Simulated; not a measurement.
# Relaxation: CO2

The command:

```bash
dft run input.yaml --threads 1 --pin off --max-ram 2560MiB --backend cpu --events-out ev --progress --plain --runs-dir out
```

The input file (plane waves):

```yaml
crystal:
  lattice:
    - [0.0, 2.131867, 2.131867]
    - [2.131867, 0.0, 2.131867]
    - [2.131867, 2.131867, 0.0]
  atoms:
    - { symbol: C, position: [0.0, 0.0, 0.0] }
    - { symbol: O, position: [0.25, 0.25, 0.25] }
    - { symbol: O, position: [0.75, 0.75, 0.75] }
  symmetry: { tolerance: 0.0003 }
kpoints:
  mp_grid: { grid: [7, 7, 7], shift: [0, 0, 0] }
magnetization:
  spin_polarized: false
scf:
  occupations: { method: fermi_dirac }
  mixing: { algorithm: anderson, beta: 0.2, ndim: 2 }
hamiltonian:
  pseudopotentials: { kind: paw }
  xc: pbe
basis:
  ecutwfc: "400 eV"
  xc_grid: 4
output:
  forces: true
  stress: true
  eigenvalues: true
relax:
  max_steps: 40
  cell: {}
```

Origin of the cell: a known structure type with other elements, at an estimated volume, so it need not be a known compound.

The smearing width isn't typed, so it takes its default of 0.1 eV.

Output (shortened):

```
SCF iter   1: F=—  HF=-1373.511765 eV  Δρ=1.87e-2  dr2=6.02e-2
SCF iter   2: F=—  HF=-1373.502893 eV  Δρ=9.01e-3  dr2=1.37e-2  κ⁻¹=1.0e0(r=1)
SCF iter   3: F=—  HF=-1373.500848 eV  Δρ=1.94e-3  dr2=1.92e-4  κ⁻¹=1.0e0(r=1)
SCF iter   4: F=—  HF=-1373.500988 eV  Δρ=1.57e-3  dr2=1.26e-4  κ⁻¹=1.0e0(r=1)
SCF iter   5: F=—  HF=-1373.501317 eV  Δρ=3.73e-4  dr2=9.98e-6  κ⁻¹=1.0e0(r=1)
SCF iter   6: F=—  HF=-1373.501339 eV  Δρ=1.43e-4  dr2=2.39e-6  κ⁻¹=1.0e0(r=1)
SCF iter   7: F=—  HF=-1373.501342 eV  Δρ=1.03e-4  dr2=8.66e-7  κ⁻¹=1.0e0(r=1)
SCF iter   8: F=—  HF=-1373.501342 eV  Δρ=9.15e-5  dr2=5.42e-7  κ⁻¹=1.0e0(r=1)
SCF iter   9: F=—  HF=-1373.501343 eV  Δρ=6.78e-5  dr2=2.57e-7  κ⁻¹=1.0e0(r=1)
SCF iter  10: F=-1373.501343 eV  HF=-1373.501343 eV  Δρ=4.15e-5  dr2=9.22e-8
relax step   1: F+E_penalty+E_count = -1373.501343 eV  Δ(F+E_penalty+E_count) = +0.000e0 eV  max|allowed force component| = 1.850e-17 eV/Å  Δτ_max = 0.0000 Å  P = +38.948 GPa  Ω = 19.378 Å³ […]
relax step   2: F+E_penalty+E_count = -1373.727622 eV  Δ(F+E_penalty+E_count) = -2.263e-1 eV  max|allowed force component| = 3.670e-16 eV/Å  Δτ_max = 0.0000 Å  P = +15.244 GPa  Ω = 20.907 Å³ […]
relax step   3: F+E_penalty+E_count = -1373.768283 eV  Δ(F+E_penalty+E_count) = -4.066e-2 eV  max|allowed force component| = 2.467e-16 eV/Å  Δτ_max = 0.0000 Å  P = +2.024 GPa  Ω = 22.024 Å³ […]
relax step   4: F+E_penalty+E_count = -1373.766669 eV  Δ(F+E_penalty+E_count) = +1.614e-3 eV  max|allowed force component| = 2.097e-16 eV/Å  Δτ_max = 0.0000 Å  P = +0.118 GPa  Ω = 22.205 Å³ […]
relax step   5: F+E_penalty+E_count = -1373.766498 eV  Δ(F+E_penalty+E_count) = +1.706e-4 eV  max|allowed force component| = 2.005e-16 eV/Å  Δτ_max = 0.0000 Å  P = +0.000 GPa  Ω = 22.217 Å³ […]
relax step   6: F+E_penalty+E_count = -1373.849677 eV  Δ(F+E_penalty+E_count) = -8.318e-2 eV  max|allowed force component| = 2.467e-16 eV/Å  Δτ_max = 0.0000 Å  P = +4.613 GPa  Ω = 22.217 Å³  stress off target by 4.61e0 GPa […]
relax step   7: F+E_penalty+E_count = -1373.850350 eV  Δ(F+E_penalty+E_count) = -6.736e-4 eV  max|allowed force component| = 2.005e-16 eV/Å  Δτ_max = 0.0000 Å  P = +0.902 GPa  Ω = 22.669 Å³ […]
relax step   8: F+E_penalty+E_count = -1373.848816 eV  Δ(F+E_penalty+E_count) = +1.534e-3 eV  max|allowed force component| = 2.066e-16 eV/Å  Δτ_max = 0.0000 Å  P = +0.033 GPa  Ω = 22.782 Å³ […]
relax step   9: F+E_penalty+E_count = -1373.859445 eV  Δ(F+E_penalty+E_count) = -1.063e-2 eV  max|allowed force component| = 2.498e-16 eV/Å  Δτ_max = 0.0000 Å  P = +0.304 GPa  Ω = 22.782 Å³  stress off target by 3.04e-1 GPa […]
relax step  10: F+E_penalty+E_count = -1373.858905 eV  Δ(F+E_penalty+E_count) = +5.409e-4 eV  max|allowed force component| = 1.881e-16 eV/Å  Δτ_max = 0.0000 Å  P = +0.008 GPa  Ω = 22.823 Å³ […]
relax step  11: F+E_penalty+E_count = -1373.859165 eV  Δ(F+E_penalty+E_count) = -2.601e-4 eV  max|allowed force component| = 1.665e-16 eV/Å  Δτ_max = 0.0000 Å  P = +0.013 GPa  Ω = 22.823 Å³  stress off target by 1.29e-2 GPa […]
SCF 11 converged in 14 iterations: F = -1373.859165 eV  dr2 = 1.71e-11
basis re-selected at this cell: Δ(F+E_penalty+E_count) = -2.601e-4 eV, ΔP = +0.005 GPa vs the last step (what re-selecting the basis moved, of the pressure what is left beyond the Pulay corre […]
SCF converged after 14 iterations
Stability not checked: this state was not tested for a lower state beside it, because the mixer in use, unlike msr1, does not test its closes by its own steps (another_mixer; see scf.mixing.algorithm and scf.lower_state_search)
Free energy (F): -1373.859165 eV
Harris-Foulkes:  -1373.859165 eV  (|F-HF|=4.09e-12)
Internal energy: -1373.785061 eV  (E = F + TS)
E sigma→0 (E₀):  -1373.822113 eV
Entropy (-TS):   -0.074104 eV (-24.701 meV/atom)
Fermi energy:    7.538773 eV
--- Per-component energies (eV) ---
  E_band       = -9.264179
  E_kinetic    = 417.441283
  E_local      = -604.410208  (includes V_loc(G=0)·N_el)
  E_nonlocal   = 123.802761
  E_hartree    = 182.985173
  E_xc         = -189.932829
  E_vxc        = -240.465383  (∫ρ·V_xc dr)
  E_paw        = -409.978344  (= ΣΔE_a)
  E_vpaw       = -71.607408  (= ΣTr[D̂ρ^β])
  E_aug_tail   = 0.004444  (compensation charges beyond the density's cutoff)
  E_ewald      = -893.697341
  E_smearing   = -0.074104  (= −TS)
  Σ components = -1373.859165   (vs F -1373.859165, Δ=0.00e0)
--- Forces (eV/Å), atoms counted from 1 ---
  atom   1  C      0.000000    -0.000000     0.000000
  atom   2  O     -0.000000    -0.000000    -0.000000
  atom   3  O      0.000000     0.000000     0.000000
  max |Σ_I F_I| component: 6.48e-17 eV/Å
--- Stress (GPa, compression-positive) ---
        0.012861      -0.000000      -0.000000
       -0.000000       0.012861      -0.000000
       -0.000000       0.000000       0.012861
  P = ⅓ Tr σ = 0.0129 GPa (0.129 kbar)
--- Relaxed structure (8 steps of the walk, 8 accepted, 3 SCFs on fresh bases) ---
  F+E_penalty+E_count = -1373.859165 eV   max|allowed force component| = 1.665e-16 eV/Å   (the final SCF, on the basis selected at the relaxed cell)
  cell:  # Å, volume = 22.8229 Å³
    - [0.0, 2.251369, 2.251369]
    - [2.251369, 0.0, 2.251369]
    - [2.251369, 2.251369, 0.0]
  atoms:
    - { symbol: C, position: [0.0, 0.0, 0.0] }
    - { symbol: O, position: [0.25, 0.25, 0.25] }
    - { symbol: O, position: [0.750000, 0.750000, 0.750000] }
```

Caveats: no spin, though holes on the anions or broken bonds may carry moments; the cutoff lies below the datasets' advice; the k mesh is coarse if the cell is a metal; the relaxation held the start's symmetry, so the end may be a saddle point.

Time: 11 s of wall time on 1 CPU thread(s) of a shared host, from the program's own first density.
